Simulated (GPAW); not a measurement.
Runs of GPAW 26.7.0 on Ga. The structure is cubic, space group Pm-3m (No. 221). The conventional cell has a = 2.716 Å, b = 2.716 Å, c = 2.716 Å, α = 90.00°, β = 90.00°, γ = 90.00°. Ga (site symmetry m-3m) is surrounded by 6 Ga at 2.72 Å. The cell was built by a generator and needn't be a form met in nature.

```csv
task,level,potentials or basis,cell,optimizer,fmax,max steps,convergence,band path,gap on the mesh (eV),pressure (GPa),relaxed volume (Å³/atom)
relaxation of cell and atoms,RPBE+D3(BJ)+ATM,"the program's PAW data sets (release 1.2.1) made for this functional, pw",relaxed,BFGS,0.02 eV/Å,60,density=1e-05 forces=0.0001,-,none,-0.1,16.08
relaxation of cell and atoms,RPBE+D4,"the program's PAW data sets (release 1.2.1) made for this functional, pw",relaxed,BFGS,0.02 eV/Å,60,density=1e-05 forces=0.0001,-,none,0.0,18.43
band structure,SCAN,"GPAW PAW data sets (gpaw-data 1.2.1), pw",as given,-,-,-,-,"GXMGRX,MR",-,-3.1,-
relaxation of cell and atoms,RPBE+D3(BJ),"the program's PAW data sets (release 1.2.1) made for this functional, pw",relaxed,BFGS,0.02 eV/Å,60,density=1e-05 forces=0.0001,-,none,-0.1,(b)
relaxation of cell and atoms,RPBE+D3,"the program's PAW data sets (release 1.2.1) made for this functional, pw",relaxed,BFGS,0.02 eV/Å,60,density=1e-05 forces=0.0001,-,none,0.0,20.34
single point,PBE,"GPAW PAW data sets (gpaw-data 1.2.1), pw",as given,-,-,-,-,-,none,(a),-
relaxation of cell and atoms,RPBE,"the program's PAW data sets (release 1.2.1) made for this functional, pw",relaxed,BFGS,0.02 eV/Å,60,density=1e-05 forces=0.0001,-,none,-0.1,21.20
wannier90,SOGGA,"PAW data sets generated in the run's folder for this functional, pw",as given,-,-,-,-,"GXMGRX,MR",none,-2.8,-
band structure,r2SCAN,"GPAW PAW data sets (gpaw-data 1.2.1), pw",as given,-,-,-,-,"GXMGRX,MR",-,-2.6,-
```

Alike in all rows: no spin polarisation; k mesh 10 × 10 × 10; cutoff (eV) 600; smearing fermi-dirac 0.05 eV.

Question: Fill in the values left out.

Answer: (a) 0.5; (b) 16.01.

Caveats: the real-space grid changes only in steps as the cell moves (some runs); pairwise dispersion overbinds metals, which lowers pressure and volume (some runs); the volume moved by over 15 % at a fixed basis, so the end points are rough (some runs); the PAW data sets were made with another functional, which shifts forces and pressure a little (some runs); the Wannier interpolation is poor (some runs).

A k mesh can miss the band edges, and the runs leave out spin-orbit coupling on Ga.

A gap of «none» marks a metal or a gap under the smearing width.

Not every run made on this cell is shown here.

Timing: 9 timed runs behind this took 3.1 to 42 s of wall time each (median 13 s), on one thread of various Intel Xeon processors. Of these: PBE single point, 3.1 s; RPBE+D3 cell relaxation, 7.2 s; RPBE cell relaxation, 7.2 s; RPBE+D4 cell relaxation, 13 s; r2SCAN band structure, 32 s; SCAN band structure, 42 s. Each time covers all that its run computed. The hosts were shared with other jobs.
